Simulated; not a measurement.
# GaBi: gaps at several levels of theory, part 2 of 2

The task, for GaBi: read the levels at named points of the zone under several functionals.

DFT PBEsol, scalar-relativistic, plane waves, PAW. The steps go on from the part before. Steps at another level of theory say so in their titles or inputs.

### Step 4. Levels with PBEsol, 250 eV and coarse mesh

input.yaml reads:

```yaml
crystal:
  lattice:
    - [0.0, 3.1663369306, 3.1663369306]
    - [3.1663369306, 0.0, 3.1663369306]
    - [3.1663369306, 3.1663369306, 0.0]
  atoms:
    - { symbol: Ga, position: [0.0, 0.0, 0.0] }
    - { symbol: Bi, position: [0.25, 0.25, 0.25] }
basis:
  ecutwfc: 250
kpoints:
  mp_grid: { grid: [4, 4, 4] }
  band_path:
    path:
      - [0.0, 0.0, 0.0]
      - [-0.5, -0.5, 0.0]
      - [-0.375, -0.375, 0.25]
      - [-0.375, 0.0, 0.375]
      - [0.0, 0.0, 0.5]
      - [-0.5, -0.25, 0.25]
    npoints: 1
hamiltonian:
  xc: pbesol
scf:
  occupations: { method: gaussian, width: 0.1 }
  n_extra_bands: 4
output:
  forces: true
  stress: true
  eigenvalues: true
```

Command:

```sh
> dft run input.yaml --threads 2 --pin off --max-ram 5120MiB --backend cpu --events-out ev --progress --plain --runs-dir out
```

Standard output:

```text
Warning: basis.ecutwfc = 250 eV is below the records' recommended 420 eV, and the density's cutoff is lower with it unless basis.ecutrho_ratio is high enough to keep the records' density cutoff: compare with a run at a higher cutoff
Warning: RAYON_NUM_THREADS=2 ignored (pool sized by the plan → 2); use --threads N
scf.n_extra_bands = 4 over 14 filled bands (N_el = 28.0): the run solves 18 bands
Engine: dft, x86_64-unknown-linux-gnu
Pseudopotentials: kind: paw
Pseudopotential: Ga, paw, valence charge 13, recommended cutoff 420 eV (normal), Ga.paw
Pseudopotential: Bi, paw, valence charge 15, recommended cutoff 420 eV (normal), Bi.paw
Functional definition: PBEsol
  exchange = pbesol_x
  correlation = pbesol_c
Crystal: 2 atoms, lattice volume = 63.489 Å³
Basis set: ecut = 250 eV, 537 PW (Γ), exchange–correlation on 48×48×48 points (8 copies of the dense FFT grid, shifted against one another)
Bands: 18, of which v1, the nominal top of the filled ones, is band 14 counted from 1 (13 counted from 0)
Symmetry: 24 space group operations
Space group: F-43m (ITA 216), of the structure as read, at distance tolerance 4.0e-5 Å
k-points: 8 of 64 (time reversal used)
Non-local potential: Ga, projectors of the file, l = 0: 2, l = 1: 2, l = 2: 3, l = 3: 1
Non-local potential: Bi, projectors of the file, l = 0: 2, l = 1: 2, l = 2: 2, l = 3: 2
PAW form: soft (Blöchl's): semilocal exchange-correlation on the pseudo side does not see the compensation charge
PAW frozen core: Ga, regenerated for the run's functional, and the local potential with it (the file was generated under x = pbe(κ = 0.804, μ = 0.2195149727645171), c = pbe(β = 0.06672455060314922))
PAW frozen core: Bi, regenerated for the run's functional, and the local potential with it (the file was generated under x = pbe(κ = 0.804, μ = 0.2195149727645171), c = pbe(β = 0.06672455060314922))
PAW one-centre angular grid: Ga, 590 points (default); XC on 64 Gauss nodes
PAW one-centre angular grid: Bi, 590 points (default); XC on 64 Gauss nodes
Initial density: superposition of atomic densities (neutral atoms: chi_scale 0, normalization atom), corrected by the library's trained network
Initial wavefunctions: pseudopotential atomic-orbital guess
Functional: x = pbesol(κ = 0.804, μ = 0.12345679012345678), c = pbesol(β = 0.046)
SCF iter   1: F=—  HF=-15982.660964 eV  |F-HF|=—  |Δ(HF+E_count)|=         —  Δρ=1.32e-2  dr2=4.74e-2  ethr=1.77e-3  ⟨swp⟩=4.1  Hψ=599  notcnv=0
preconditioner: auto → none  [insulator: Δε(μ)=0.417 eV  Ē_g=18.507 eV  σ=0.100 eV  W_gap=0.50  n_scr=14 (ndim 8)  ℏωp=24.7 eV  f_vac=0.106  D(μ)=0.73/eV (n_scr^D=0)  ε∞_Penn≈2.8]
SCF iter   2: F=—  HF=-15982.466599 eV  |F-HF|=—  |Δ(HF+E_count)|=   1.94e-1  Δρ=1.09e-2  dr2=4.50e-2  ethr=1.69e-4  ⟨swp⟩=2.0  Hψ=350  notcnv=0  defer=2
SCF iter   3: F=—  HF=-15982.457881 eV  |F-HF|=—  |Δ(HF+E_count)|=   8.72e-3  Δρ=3.51e-3  dr2=3.85e-3  ethr=1.61e-4  ⟨swp⟩=2.0  Hψ=227  notcnv=0  defer=2
SCF iter   4: F=—  HF=-15982.457095 eV  |F-HF|=—  |Δ(HF+E_count)|=   7.86e-4  Δρ=9.70e-4  dr2=1.18e-3  ethr=1.38e-5  ⟨swp⟩=2.0  Hψ=213  notcnv=0  defer=2
SCF iter   5: F=—  HF=-15982.456631 eV  |F-HF|=—  |Δ(HF+E_count)|=   4.64e-4  Δρ=1.29e-4  dr2=8.13e-6  ethr=4.21e-6  ⟨swp⟩=2.5  Hψ=243  notcnv=0  defer=2
SCF iter   6: F=—  HF=-15982.456614 eV  |F-HF|=—  |Δ(HF+E_count)|=   1.76e-5  Δρ=1.58e-5  dr2=1.00e-7  ethr=2.90e-8  ⟨swp⟩=3.0  Hψ=234  notcnv=0  defer=2
SCF iter   7: F=-15982.456614 eV  HF=-15982.456614 eV  |F-HF|=5.22e-10  |Δ(HF+E_count)|=   6.15e-8  Δρ=1.98e-6  dr2=1.50e-9  ethr=3.57e-10  ⟨swp⟩=5.5  Hψ=598  notcnv=0
SCF 1 converged in 7 iterations: F = -15982.456614 eV  dr2 = 1.50e-9
NSCF: frozen V_eff on 6 k-points
SCF converged after 7 iterations
Free energy (F): -15982.456614 eV
Harris-Foulkes:  -15982.456614 eV  (|F-HF|=5.22e-10)
Internal energy: -15982.452920 eV  (E = F + TS)
E sigma→0 (E₀):  -15982.454767 eV
Entropy (-TS):   -0.003693 eV (-1.847 meV/atom)
Fermi energy:    7.249699 eV
--- Per-component energies (eV) ---
  E_band       = -216.442110
  E_kinetic    = 426.934266
  E_local      = -3902.485829  (includes V_loc(G=0)·N_el)
  E_nonlocal   = 993.674280
  E_hartree    = 1598.528510
  E_xc         = -218.858731
  E_vxc        = -202.294936  (∫ρ·V_xc dr)
  E_paw        = -12471.788449  (= ΣΔE_a)
  E_vpaw       = -729.294807  (= ΣTr[D̂ρ^β])
  E_aug_tail   = -0.032929  (compensation charges beyond the density's cutoff)
  E_ewald      = -2409.376769
  E_core_change = 0.952730  (= ΣΔE_core)
  E_smearing   = -0.003693  (= −TS)
  E_closure    = 0.000000  (closes the sum)
  Σ components = -15982.456614   (vs F -15982.456614, Δ=0.00e0)
--- Forces (eV/Å), atoms counted from 1 ---
  atom   1  Ga     0.00000000    -0.00000000     0.00000000
  atom   2  Bi    -0.00000000     0.00000000     0.00000000
  max |Σ_I F_I| component: 1.39e-17 eV/Å
--- Stress (GPa, compression-positive) ---
        0.777118       0.000000      -0.000000
        0.000000       0.777118       0.000000
       -0.000000       0.000000       0.777118
  P = ⅓ Tr σ = 0.7771 GPa (7.771 kbar)
--- Band table (eV; the first three rows and the last of 8) ---
  k-point 0: bands = ["-15.0852", "-15.0852", "-15.0852", "-15.0452", "-15.0452", "-8.4228", "-8.4228", "-8.4228", "-8.3942", "-8.3942", "-4.7153", "5.7991", "7.7634", "7.7634", "7.7634", "10.3454", "10.3454", "10.3454"]
  k-point 1: bands = ["-15.1280", "-15.1189", "-15.1189", "-15.0905", "-15.0905", "-8.4972", "-8.4707", "-8.4707", "-8.4494", "-8.4494", "-4.2308", "3.1206", "7.0391", "7.0391", "7.6696", "11.1834", "11.1834", "12.1746"]
  k-point 2: bands = ["-15.1159", "-15.1159", "-15.1021", "-15.0891", "-15.0891", "-8.4795", "-8.4671", "-8.4671", "-8.4527", "-8.4527", "-3.5502", "1.2710", "6.5869", "6.5869", "7.2487", "11.3465", "11.3465", "13.5337"]
  k-point 7: bands = ["-15.0968", "-15.0931", "-15.0915", "-15.0727", "-15.0702", "-8.4909", "-8.4524", "-8.4371", "-8.4328", "-8.4282", "-3.0499", "1.0647", "4.4783", "4.7217", "11.0703", "11.1642", "11.9213", "12.2105"]
```

Run time: 0.43 s. Hardware: 2 threads of Intel Xeon 6975P-C (Granite Rapids), shared host; peak memory 0.35 GiB.

Levels at named points, in eV from the top of the last band filled by count:

```tsv
point	band 12	band 13	band 14	band 15	band 16	band 17
Γ	-1.96	0.00	0.00	0.00	2.58	2.58
X	-6.83	-2.55	-2.55	0.71	0.81	8.05
U	-6.69	-3.53	-2.18	1.02	3.41	5.84
K	-6.69	-3.53	-2.18	1.02	3.41	5.84
L	-6.49	-1.18	-1.18	-0.51	3.58	3.58
W	-6.70	-3.29	-3.04	3.31	3.40	4.16
```

### Step 5. Levels with LDA

input.yaml, as its differences from that of step 4:

```diff
@@ -9,5 +9,5 @@
 basis:
-  ecutwfc: 250
+  ecutwfc: 420
 kpoints:
-  mp_grid: { grid: [4, 4, 4] }
+  mp_grid: { grid: [12, 12, 12] }
   band_path:
@@ -22,3 +22,3 @@
 hamiltonian:
-  xc: pbesol
+  xc: lda
 scf:
```

Command:

```sh
> dft run input.yaml --threads 2 --pin off --max-ram 5120MiB --backend cpu --events-out ev --progress --plain --runs-dir out
```

Standard output:

```text
Warning: RAYON_NUM_THREADS=2 ignored (pool sized by the plan → 2); use --threads N
scf.n_extra_bands = 4 over 14 filled bands (N_el = 28.0): the run solves 18 bands
[... 4 set-up lines as earlier in the session ...]
Functional definition: SPW92
  exchange = slater_x
  correlation = pw_c
Crystal: 2 atoms, lattice volume = 63.489 Å³
Basis set: ecut = 420 eV, 1243 PW (Γ)
Bands: 18, of which v1, the nominal top of the filled ones, is band 14 counted from 1 (13 counted from 0)
[... 2 set-up lines as earlier in the session ...]
k-points: 72 of 1728 (time reversal used)
[... 9 set-up lines as earlier in the session ...]
Functional: x = slater, c = lda
SCF iter   1: F=—  HF=-15792.732403 eV  |F-HF|=—  |Δ(HF+E_count)|=         —  Δρ=4.25e-3  dr2=7.57e-3  ethr=1.77e-3  ⟨swp⟩=5.7  Hψ=6316  notcnv=0
preconditioner: auto → none  [insulator: Δε(μ)=0.155 eV  Ē_g=18.636 eV  σ=0.100 eV  W_gap=0.61  n_scr=14 (ndim 8)  ℏωp=24.7 eV  f_vac=0.104  D(μ)=0.21/eV (n_scr^D=0)  ε∞_Penn≈2.8]
SCF iter   2: F=—  HF=-15792.730697 eV  |F-HF|=—  |Δ(HF+E_count)|=   1.71e-3  Δρ=1.50e-3  dr2=7.65e-4  ethr=2.70e-5  ⟨swp⟩=2.9  Hψ=2838  notcnv=0
SCF iter   3: F=—  HF=-15792.730846 eV  |F-HF|=—  |Δ(HF+E_count)|=   1.49e-4  Δρ=6.08e-4  dr2=1.11e-4  ethr=2.73e-6  ⟨swp⟩=1.0  Hψ=1296  notcnv=0
SCF iter   4: F=—  HF=-15792.730870 eV  |F-HF|=—  |Δ(HF+E_count)|=   2.41e-5  Δρ=2.92e-5  dr2=3.53e-7  ethr=3.98e-7  ⟨swp⟩=2.9  Hψ=1948  notcnv=0
SCF iter   5: F=—  HF=-15792.730863 eV  |F-HF|=—  |Δ(HF+E_count)|=   6.86e-6  Δρ=1.85e-5  dr2=2.37e-7  ethr=1.26e-9  ⟨swp⟩=2.4  Hψ=2432  notcnv=0
SCF iter   6: F=-15792.730863 eV  HF=-15792.730863 eV  |F-HF|=1.48e-9  |Δ(HF+E_count)|=   1.51e-7  Δρ=3.48e-6  dr2=4.12e-9  ethr=3.57e-10  ⟨swp⟩=3.2  Hψ=5565  notcnv=0
SCF 1 converged in 6 iterations: F = -15792.730863 eV  dr2 = 4.12e-9
NSCF: frozen V_eff on 6 k-points
SCF converged after 6 iterations
Free energy (F): -15792.730863 eV
Harris-Foulkes:  -15792.730863 eV  (|F-HF|=1.48e-9)
Internal energy: -15792.729815 eV  (E = F + TS)
E sigma→0 (E₀):  -15792.730339 eV
Entropy (-TS):   -0.001048 eV (-0.524 meV/atom)
Fermi energy:    7.326012 eV
--- Per-component energies (eV) ---
  E_band       = -211.929753
  E_kinetic    = 419.703345
  E_local      = -3902.169630  (includes V_loc(G=0)·N_el)
  E_nonlocal   = 987.566309
  E_hartree    = 1592.830898
  E_xc         = -218.520046
  E_vxc        = -202.255272  (∫ρ·V_xc dr)
  E_paw        = -12264.486869  (= ΣΔE_a)
  E_vpaw       = -700.439558  (= ΣTr[D̂ρ^β])
  E_aug_tail   = -0.000649  (compensation charges beyond the density's cutoff)
  E_ewald      = -2409.376769
  E_core_change = 1.723595  (= ΣΔE_core)
  E_smearing   = -0.001048  (= −TS)
  E_closure    = -0.000000  (closes the sum)
  Σ components = -15792.730863   (vs F -15792.730863, Δ=0.00e0)
--- Forces (eV/Å), atoms counted from 1 ---
  atom   1  Ga     0.00000000     0.00000000    -0.00000000
  atom   2  Bi    -0.00000000    -0.00000000     0.00000000
  max |Σ_I F_I| component: 1.73e-17 eV/Å
--- Stress (GPa, compression-positive) ---
       -1.394166       0.000000       0.000000
        0.000000      -1.394166       0.000000
        0.000000       0.000000      -1.394166
  P = ⅓ Tr σ = -1.3942 GPa (-13.942 kbar)
--- Band table (eV; the first three rows and the last of 72) ---
  k-point 0: bands = ["-15.1671", "-15.1671", "-15.1671", "-15.1278", "-15.1278", "-7.7695", "-7.7695", "-7.7695", "-7.7307", "-7.7307", "-4.9407", "5.5185", "7.4744", "7.4744", "7.4744", "10.1409", "10.1409", "10.1409"]
  k-point 1: bands = ["-15.1670", "-15.1665", "-15.1665", "-15.1276", "-15.1276", "-7.7725", "-7.7689", "-7.7689", "-7.7309", "-7.7309", "-4.8818", "4.9857", "7.3549", "7.3549", "7.6437", "10.2627", "10.2994", "10.2994"]
  k-point 2: bands = ["-15.1669", "-15.1652", "-15.1652", "-15.1273", "-15.1273", "-7.7805", "-7.7670", "-7.7670", "-7.7313", "-7.7313", "-4.7114", "3.9537", "7.0834", "7.0834", "7.6454", "10.6512", "10.6512", "10.8780"]
  k-point 71: bands = ["-15.1665", "-15.1618", "-15.1518", "-15.1291", "-15.1221", "-7.8262", "-7.7530", "-7.7510", "-7.7354", "-7.7339", "-3.2696", "0.8299", "4.2528", "4.5013", "10.7874", "10.9516", "11.6946", "12.0272"]
```

It took 2.3 s on 2 threads of Intel Xeon 6975P-C (Granite Rapids), shared host; peak memory 0.43 GiB.

Levels at named points, in eV from the top of the last band filled by count:

```tsv
point	band 12	band 13	band 14	band 15	band 16	band 17
Γ	-1.96	0.00	0.00	0.00	2.67	2.67
X	-6.77	-2.49	-2.49	0.79	0.92	8.05
U	-6.63	-3.45	-2.12	1.11	3.47	5.87
K	-6.63	-3.45	-2.12	1.11	3.47	5.87
L	-6.43	-1.13	-1.13	-0.46	3.68	3.68
W	-6.64	-3.22	-2.97	3.31	3.48	4.22
```

### Step 6. Levels with PBE0

input.yaml, as its differences from that of step 5:

```diff
@@ -11,3 +11,3 @@
 kpoints:
-  mp_grid: { grid: [12, 12, 12] }
+  mp_grid: { grid: [4, 4, 4] }
   band_path:
@@ -22,3 +22,3 @@
 hamiltonian:
-  xc: lda
+  xc: pbe0
 scf:
@@ -27,4 +27,2 @@
 output:
-  forces: true
-  stress: true
   eigenvalues: true
```

Command:

```sh
> dft run input.yaml --threads 2 --pin off --max-ram 5120MiB --backend cpu --events-out ev --progress --plain --runs-dir out
```

Standard output:

```text
Warning: RAYON_NUM_THREADS=2 ignored (pool sized by the plan → 2); use --threads N
scf.n_extra_bands = 4 over 14 filled bands (N_el = 28.0): the run solves 18 bands
[... 4 set-up lines as earlier in the session ...]
Functional definition: PBE0
  parameter a = 0.25
  parameter kappa = 0.804
  parameter beta = 0.06672455060314922
  exchange = (1 - a)*pbe_x(kappa = kappa, mu = beta*pi^2/3) + a*exact_x
  correlation = pbe_c(beta = beta)
Crystal: 2 atoms, lattice volume = 63.489 Å³
Basis set: ecut = 420 eV, 1243 PW (Γ)
Bands: 18, of which v1, the nominal top of the filled ones, is band 14 counted from 1 (13 counted from 0)
[... 2 set-up lines as earlier in the session ...]
k-points: 8 of 64 (time reversal used)
[... 9 set-up lines as earlier in the session ...]
Functional: x = pbe(κ = 0.804, μ = 0.2195149727645171), c = pbe(β = 0.06672455060314922), warm-up for x = 0.75 pbe(κ = 0.804, μ = 0.2195149727645171) + 0.25 exact, c = pbe(β = 0.06672455060314922)
SCF iter   1: F=—  HF=-16179.338272 eV  |F-HF|=—  |Δ(HF+E_count)|=         —  Δρ=6.49e-4  dr2=9.61e-5  ethr=1.77e-3  ⟨swp⟩=6.5  Hψ=577  notcnv=0
preconditioner: auto → none  [insulator: Δε(μ)=0.373 eV  Ē_g=18.642 eV  σ=0.100 eV  W_gap=0.50  n_scr=14 (ndim 8)  ℏωp=24.7 eV  f_vac=0.104  D(μ)=0.71/eV (n_scr^D=0)]
SCF iter   2: F=—  HF=-16179.339530 eV  |F-HF|=—  |Δ(HF+E_count)|=   1.26e-3  Δρ=3.12e-4  dr2=2.22e-5  ethr=3.43e-7  ⟨swp⟩=5.0  Hψ=569  notcnv=0
SCF iter   3: F=—  HF=-16179.339617 eV  |F-HF|=—  |Δ(HF+E_count)|=   8.73e-5  Δρ=1.09e-4  dr2=4.83e-6  ethr=7.92e-8  ⟨swp⟩=4.0  Hψ=349  notcnv=0
iter 4 solved again at ethr=3.79e-10 eV; its pass at ethr=1.72e-8 eV (dr2=1.06e-7 eV) is discarded
SCF iter   4: F=—  HF=-16179.339622 eV  |F-HF|=—  |Δ(HF+E_count)|=   5.22e-6  Δρ=1.78e-5  dr2=1.15e-7  ethr=3.79e-10  ⟨swp⟩=4.0  Hψ=708  notcnv=0
SCF iter   5: F=—  HF=-16179.339623 eV  |F-HF|=—  |Δ(HF+E_count)|=   4.61e-7  Δρ=5.17e-6  dr2=1.12e-8  ethr=3.79e-10  ⟨swp⟩=3.1  Hψ=287  notcnv=0
SCF iter   6: F=-16179.339623 eV  HF=-16179.339623 eV  |F-HF|=4.55e-10  |Δ(HF+E_count)|=   5.74e-8  Δρ=1.12e-6  dr2=6.64e-10  ethr=4.01e-11  ⟨swp⟩=4.0  Hψ=322  notcnv=0
SCF 1 converged in 6 iterations: F = -16179.339623 eV  dr2 = 6.64e-10
[... 2 set-up lines as earlier in the session ...]
Functional: x = 0.75 pbe(κ = 0.804, μ = 0.2195149727645171) + 0.25 exact, c = pbe(β = 0.06672455060314922)
Frozen-core exchange: fock
iter 1 solved again at ethr=5.11e-5 eV; its pass at ethr=1.00e-1 eV (dr2=1.43e-2 eV) is discarded
SCF iter   1: F=—  HF=-16180.529668 eV  |F-HF|=—  |Δ(HF+E_count)|=         —  Δρ=1.01e-2  dr2=2.61e-2  ethr=5.11e-5  ⟨swp⟩=5.0  Hψ=821  notcnv=0
eigensolver tolerance schedule calibrated: the retry pair's looser diagonalisation under-reported the residual by θ = 0.40 (0.12/decade); ethr = c·dr2/N_el runs at the constant in force after the calibration composes with the one it found (an armed cap, an earlier calibration), c = 6.8e-2
preconditioner: auto → none  [insulator: Δε(μ)=1.090 eV  Ē_g=21.944 eV  σ=0.100 eV  W_gap=0.52  n_scr=14 (ndim 8)  ℏωp=24.7 eV  f_vac=0.104  D(μ)=0.80/eV (n_scr^D=0)]
SCF iter   2: F=—  HF=-16180.517953 eV  |F-HF|=—  |Δ(HF+E_count)|=   1.17e-2  Δρ=2.13e-3  dr2=3.44e-3  ethr=5.11e-5  ⟨swp⟩=4.0  Hψ=372  notcnv=0
[... 8 lines left out ...]
SCF 2 converged in 10 iterations: F = -16180.532822 eV  dr2 = 5.87e-8
hybrid outer 1: dexx = +2.617e-2 eV, tail = 2.19e-2 eV
Frozen-core exchange: fock
SCF iter   1: F=—  HF=-16180.542022 eV  |F-HF|=—  |Δ(HF+E_count)|=         —  Δρ=5.42e-4  dr2=2.91e-4  ethr=3.91e-4  ⟨swp⟩=2.0  Hψ=288  notcnv=0
preconditioner: auto → none  [insulator: Δε(μ)=0.367 eV  Ē_g=21.825 eV  σ=0.100 eV  W_gap=0.67  n_scr=14 (ndim 8)  ℏωp=24.7 eV  f_vac=0.105  D(μ)=0.48/eV (n_scr^D=0)]
iter 2 solved again at ethr=3.96e-9 eV; its pass at ethr=6.90e-7 eV (dr2=1.11e-6 eV) is discarded
SCF iter   2: F=-16180.541975 eV  HF=-16180.541975 eV  |F-HF|=9.86e-8  |Δ(HF+E_count)|=   4.62e-5  Δρ=4.59e-5  dr2=9.30e-5  ethr=3.96e-9  ⟨swp⟩=4.1  Hψ=763  notcnv=0
eigensolver tolerance schedule: the retry pair's looser diagonalisation over-reported the residual by 0.17 of it (diagonalisation noise at 0.17 of the residual, at the tolerance the schedule requests for it); recorded, not acted on — ethr = c·dr2/N_el stays at c = 1.0e-1
SCF 3 stopped early in 2 iterations: F = -16180.541975 eV  dr2 = 9.30e-5
hybrid outer 2: dexx = +2.000e-3 eV, tail = 5.10e-4 eV, Δε = 1.66e-1 eV (about 3.75e-2 eV left of the loop's levels)
Frozen-core exchange: fock
SCF iter   1: F=—  HF=-16180.543949 eV  |F-HF|=—  |Δ(HF+E_count)|=         —  Δρ=7.51e-5  dr2=8.16e-6  ethr=3.36e-6  ⟨swp⟩=2.2  Hψ=290  notcnv=0
preconditioner: auto → none  [insulator: Δε(μ)=0.564 eV  Ē_g=21.828 eV  σ=0.100 eV  W_gap=0.67  n_scr=14 (ndim 8)  ℏωp=24.7 eV  f_vac=0.107  D(μ)=0.48/eV (n_scr^D=0)]
iter 2 solved again at ethr=1.35e-10 eV; its pass at ethr=1.27e-8 eV (dr2=3.78e-8 eV) is discarded
SCF iter   2: F=—  HF=-16180.543949 eV  |F-HF|=—  |Δ(HF+E_count)|=   3.36e-7  Δρ=1.25e-5  dr2=4.53e-6  ethr=1.35e-10  ⟨swp⟩=4.2  Hψ=803  notcnv=0
SCF iter   3: F=—  HF=-16180.544012 eV  |F-HF|=—  |Δ(HF+E_count)|=   6.32e-5  Δρ=2.72e-5  dr2=7.28e-7  ethr=1.35e-10  ⟨swp⟩=5.5  Hψ=493  notcnv=0
SCF iter   4: F=—  HF=-16180.544012 eV  |F-HF|=—  |Δ(HF+E_count)|=   2.34e-7  Δρ=2.52e-6  dr2=7.45e-8  ethr=1.35e-10  ⟨swp⟩=4.2  Hψ=360  notcnv=0
SCF iter   5: F=—  HF=-16180.544012 eV  |F-HF|=—  |Δ(HF+E_count)|=   3.53e-7  Δρ=5.23e-6  dr2=2.76e-8  ethr=1.59e-11  ⟨swp⟩=5.0  Hψ=506  notcnv=0
SCF iter   6: F=-16180.544012 eV  HF=-16180.544012 eV  |F-HF|=4.00e-11  |Δ(HF+E_count)|=   9.01e-9  Δρ=3.75e-7  dr2=1.91e-9  ethr=1.59e-11  ⟨swp⟩=4.1  Hψ=312  notcnv=0
SCF 4 converged in 6 iterations: F = -16180.544012 eV  dr2 = 1.91e-9
hybrid outer 3: dexx = +7.796e-6 eV, tail = 2.79e-8 eV, Δε = 1.15e-1 eV (about 3.89e-3 eV left of the loop's levels)
hybrid SCF converged: 3 outer / 18 inner (+6 warm-up), last move |dexx| = 7.80e-6 eV, tail = 2.79e-8 eV
Stability not checked: this state was not tested for a lower state beside it, because the functional holds exact exchange (a hybrid, or Hartree-Fock), whose exchange loop this test does not read (fock_operator; see scf.lower_state_search)
Free energy (F): -16180.544012 eV
Frozen-core exchange: fock
Harris-Foulkes:  -16180.544012 eV  (|F-HF|=4.00e-11)
Internal energy: -16180.541602 eV  (E = F + TS)
E sigma→0 (E₀):  -16180.542807 eV
Entropy (-TS):   -0.002410 eV (-1.205 meV/atom)
Fermi energy:    7.423123 eV
--- Per-component energies (eV) ---
  E_band       = -270.383807
  E_kinetic    = 416.983779
  E_local      = -3899.669788  (includes V_loc(G=0)·N_el)
  E_nonlocal   = 985.342924
  E_hartree    = 1600.799126
  E_xc         = -168.058020
  E_vxc        = -153.992419  (∫ρ·V_xc dr)
  E_exx        = -94.519713  (= α·E_x^exact, valence–valence)
  E_paw        = -12612.293072  (= ΣΔE_a)
  E_vpaw       = -631.606692  (= ΣTr[D̂ρ^β])
  E_aug_tail   = -0.000549  (compensation charges beyond the density's cutoff)
  E_ewald      = -2409.376769
  E_core_change = 0.250480  (= ΣΔE_core)
  E_smearing   = -0.002410  (= −TS)
  E_closure    = -0.000000  (closes the sum)
  Σ components = -16180.544012   (vs F -16180.544012, Δ=1.82e-12)
--- Band table (eV; the first three rows and the last of 8) ---
  k-point 0: bands = ["-17.3938", "-17.3938", "-17.3938", "-17.3495", "-17.3495", "-10.8494", "-10.8494", "-10.8494", "-10.8096", "-10.8096", "-6.3261", "6.0211", "7.3926", "7.3926", "7.3926", "11.1532", "11.1532", "11.1532"]
  k-point 1: bands = ["-17.3931", "-17.3902", "-17.3902", "-17.3481", "-17.3481", "-10.8622", "-10.8447", "-10.8447", "-10.8110", "-10.8110", "-5.7733", "2.3704", "6.4940", "6.4940", "8.3529", "12.0486", "12.0486", "13.1634"]
  k-point 2: bands = ["-17.3926", "-17.3871", "-17.3871", "-17.3462", "-17.3462", "-10.8747", "-10.8401", "-10.8401", "-10.8122", "-10.8122", "-4.9692", "0.1556", "5.9627", "5.9627", "7.9587", "12.2142", "12.2142", "14.5592"]
  k-point 7: bands = ["-17.3931", "-17.3881", "-17.3777", "-17.3502", "-17.3430", "-10.8881", "-10.8338", "-10.8312", "-10.8150", "-10.8128", "-4.3740", "-0.0879", "3.6774", "3.9635", "12.0296", "12.1569", "12.7338", "13.1364"]
Error: the pass "band path" is not served: it follows an SCF under a hybrid functional, so it would have to apply that functional's exchange operator directly, as a sum over orbital pairs, which on k-points of its own, be they those of the SCF's mesh, such a pass takes under an unscreened kernel only where the SCF fills whole bands under a gap, and this one does not: choose a screened hybrid (hamiltonian.xc: hse06, with scf.exx.singularity left out), or do without the pass (a density of states without output.dos.nscf_kmesh is summed over the SCF's own levels)
```

Wall time 6.3 s (2 threads of Intel Xeon 6975P-C (Granite Rapids), shared host); peak memory 0.98 GiB.

The run ended with an error.

### Step 7. The ladder

```tsv
level	k mesh	gap (eV)	least direct gap (eV)	top at	bottom at	CPU time (s)
PBEsol, 250 eV and coarse mesh	4×4×4	0.00	0.00	Γ	L	0.67
LDA	12×12×12	0.00	0.00	Γ	L	4.3
```

Gaps are by band count over the mesh and the named points; a gap of 0 means that the bands overlap or touch.

### Step 8. Outcome

This closing draws on all 2 parts. Changes of volume or cell count from the first structure of part 1.

| quantity | value |
| --- | --- |
| relaxed cell (conventional) | a = 6.333 Å, b = 6.333 Å, c = 6.333 Å, α = 90.00°, β = 90.00°, γ = 90.00° |
| space group (0.01 Å) | F-43m (No. 216) |
| volume | 31.74 Å³/atom |
| formation energy (elements from runs with the same settings, not shown) | +0.05 eV/atom |
| gap, LDA | 0.00 eV |

What this shows: The cell shrank by 1.5 % in volume on relaxing. At LDA the bands touch or overlap. The cheap run is there to show what low settings cost; its numbers aren't properties. The runs treat Bi without spin-orbit coupling. In some runs cutoff or mesh lie under the advised values, so their numbers carry a basis error.
